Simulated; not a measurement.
# An added Ti started as a split pair with a Ti atom in cubic perovskite CaTiO3, 41 atoms, charge 0

The calculation used DFT, PBEsol, PAW, plane waves.

Command:

```sh
dft run in.yaml --threads 7 --pin off --max-ram 13300MiB --runs-dir r --events-out ev --progress --plain
```

The input less its lattice and atoms (starting moments on atoms near the defect: 2 μB in all):

```yaml
crystal:
  symmetry: { detect: false }
kpoints:
  mp_grid: { grid: [1, 1, 1], shift: [0.25, 0.25, 0.25] }
hamiltonian:
  xc: pbesol
magnetization:
  spin_polarized: true
scf:
  occupations: { method: fermi_dirac, width: 0.01 }
relax:
  f_tol: 0.03
  max_steps: 80
  escape_saddle: false
  adjacent_minimum: "off"
output:
  forces: true
  eigenvalues: true
  populations: true
```

Start:

```xyz
41
Lattice="7.6826 0.0000 0.0000 0.0000 7.6826 0.0000 0.0000 0.0000 7.6826" Properties=species:S:1:pos:R:3 pbc="T T T"
Ca    0.0157    7.6749    7.6719
Ca    0.0109    7.6808    3.8436
Ca    7.6594    3.8305    7.6568
Ca    7.6825    3.8301    3.8418
Ca    3.8344    0.0152    7.6712
Ca    3.8180    7.6692    3.8410
Ca    3.8198    3.8332    0.0384
Ca    3.8633    3.8192    3.8638
Ti    0.6287    0.6628    1.9268
Ti    1.9112    1.8935    5.8327
Ti    1.9169    5.7737    1.9129
Ti    1.9081    5.7458    5.7312
Ti    5.7794    1.9312    1.8881
Ti    5.7690    1.9009    5.7997
Ti    5.7726    5.7535    1.9031
Ti    5.7864    5.7652    5.7539
Ti    3.1514    3.1397    1.8974
O     1.9150    1.9131    0.0174
O     1.9189    1.9094    3.8321
O     1.8902    5.7636    7.6824
O     1.8848    5.7773    3.8503
O     5.7444    1.9565    7.6514
O     5.7734    1.9022    3.8689
O     5.7722    5.7838    0.0110
O     5.7176    5.7584    3.8354
O     7.6485    1.9356    1.9057
O     0.0446    1.9108    5.7494
O     7.6707    5.7431    1.9456
O     7.6784    5.7281    5.7629
O     3.8652    1.9067    1.9297
O     3.8218    1.9423    5.7701
O     3.8230    5.7563    1.8980
O     3.8552    5.7981    5.7666
O     1.8996    0.0304    1.9273
O     1.9132    0.0152    5.7830
O     1.9104    3.8604    1.9208
O     1.9413    3.8288    5.7516
O     5.7787    0.0140    1.9303
O     5.7590    7.6748    5.7751
O     5.7686    3.8822    1.8884
O     5.7466    3.8448    5.7529
```

Steps:

| step | energy less the first (eV) | largest force component (eV/Å) |
| --- | --- | --- |
| start | 0.000 | 23.722 |
| 1 | -15.151 | 9.564 |
| 2 | -21.010 | 3.202 |
| 3 | -23.210 | 1.302 |
| 4 | -24.583 | 1.287 |
| 5 | -26.012 | 1.907 |
| 6 | -27.182 | 2.116 |
| 7 | -28.812 | 2.492 |
| 8 | -29.999 | 1.963 |
| 9 | -30.760 | 1.341 |
| 10 | -31.521 | 0.855 |
| 11 | -32.031 | 0.584 |
| 12 | -32.398 | 0.500 |
| 13 | -32.400 | 0.844 |
| 14 | -32.739 | 0.396 |
| 15 | -32.787 | 0.306 |
| 16 | -32.818 | 0.260 |
| 17 | -32.844 | 0.099 |
| 18 | -32.846 | 0.096 |
| 19 | -32.847 | 0.022 |

A structure on the way, about -21.01 eV from the start:

```
Ca Ti O
1.0
     7.68261    0.00000    0.00000
     0.00000    7.68261    0.00000
     0.00000    0.00000    7.68261
Ca Ti O
8 9 24
Cartesian
  7.6079 7.5612 7.3183
  7.5925 7.5899 4.2098
  0.0165 3.8069 7.6579
  0.0484 3.7784 3.8477
  3.7981 0.0262 7.6590
  3.7897 0.0391 3.8503
  3.9284 3.9520 7.3662
  3.9508 3.8990 4.2220
  0.6631 0.6880 1.9366
  1.9160 1.9057 5.8011
  1.9149 5.7646 1.9099
  1.9183 5.7439 5.7405
  5.7694 1.9258 1.9136
  5.7576 1.9145 5.7759
  5.7669 5.7587 1.9103
  5.7625 5.7605 5.7516
  3.0895 3.0831 1.9131
  1.9229 1.9248 0.0297
  1.9349 1.9371 3.7957
  1.8830 5.7670 7.6812
  1.9023 5.7860 3.8460
  5.7468 1.9475 7.6734
  5.7699 1.9266 3.8492
  5.7745 5.7833 7.6777
  5.7209 5.7695 3.8478
  7.6290 2.2313 1.8876
  7.6806 1.9172 5.7620
  0.0014 5.8945 1.9470
  7.6760 5.7305 5.7522
  3.8994 1.5920 1.9277
  3.8515 1.9342 5.7694
  3.8171 5.6260 1.8983
  3.8393 5.7963 5.7829
  2.1928 7.6476 1.9143
  1.9011 7.6711 5.7789
  1.5953 3.8982 1.9188
  1.9513 3.8564 5.7624
  5.9397 0.0255 1.9176
  5.7637 0.0012 5.7713
  5.6250 3.8467 1.9034
  5.7605 3.8469 5.7679
```

End:

```
Ca Ti O
1.0
     7.68261    0.00000    0.00000
     0.00000    7.68261    0.00000
     0.00000    0.00000    7.68261
Ca Ti O
8 9 24
Direct
  0.00602 0.94598 0.96837
  0.00515 0.99502 0.61236
  0.00591 0.48883 0.95663
  0.00628 0.50116 0.48050
  0.50556 0.02766 0.00770
  0.50668 0.01564 0.50656
  0.50543 0.53589 0.04172
  0.50535 0.52339 0.51816
  0.00684 0.07290 0.30343
  0.26118 0.25361 0.75047
  0.25681 0.77241 0.26056
  0.26363 0.73788 0.75642
  0.74823 0.27273 0.24034
  0.74954 0.25272 0.75197
  0.75259 0.76924 0.25934
  0.74791 0.73630 0.75554
  0.26345 0.27437 0.23935
  0.30615 0.30353 0.98707
  0.19111 0.19115 0.47652
  0.21898 0.70657 0.00539
  0.30052 0.79324 0.50477
  0.70327 0.30293 0.98683
  0.81817 0.18923 0.47534
  0.79228 0.70404 0.00493
  0.70920 0.79044 0.50448
  0.00525 0.31316 0.20175
  0.00535 0.22794 0.79702
  0.00387 0.78839 0.31393
  0.00573 0.74253 0.73511
  0.50522 0.22634 0.28034
  0.50555 0.25664 0.68224
  0.50542 0.79993 0.21206
  0.50570 0.70120 0.79155
  0.22662 0.01542 0.17627
  0.27227 0.99465 0.78522
  0.28596 0.51729 0.29348
  0.23262 0.49225 0.68964
  0.78720 0.01381 0.17416
  0.73882 0.99391 0.78500
  0.72497 0.51621 0.29175
  0.77898 0.49112 0.68903
```

The calculation finished and met its thresholds.

Time: 4.7 min of wall time on 7 threads of a Neoverse-V2 processor, on a host shared with other runs; peak host memory 1.8 GiB.

Q: How much energy did the relaxation gain, and which atom moved most?

A: 32.85 eV in 19 steps, from a start with small random displacements (neighbours that lie too close to an added atom are first pushed off) (the gain also holds any tilting of the ideal host); atom 17 (Ti) moved 1.53 Å, the median atom 0.42 Å (drift of the whole cell removed).

The moment started at 2 μB and ended at 2.0 μB; no other spin state is shown. The program warned that the state may not be the lowest. The one k point has no symmetry partners, which can distort the end along one axis.
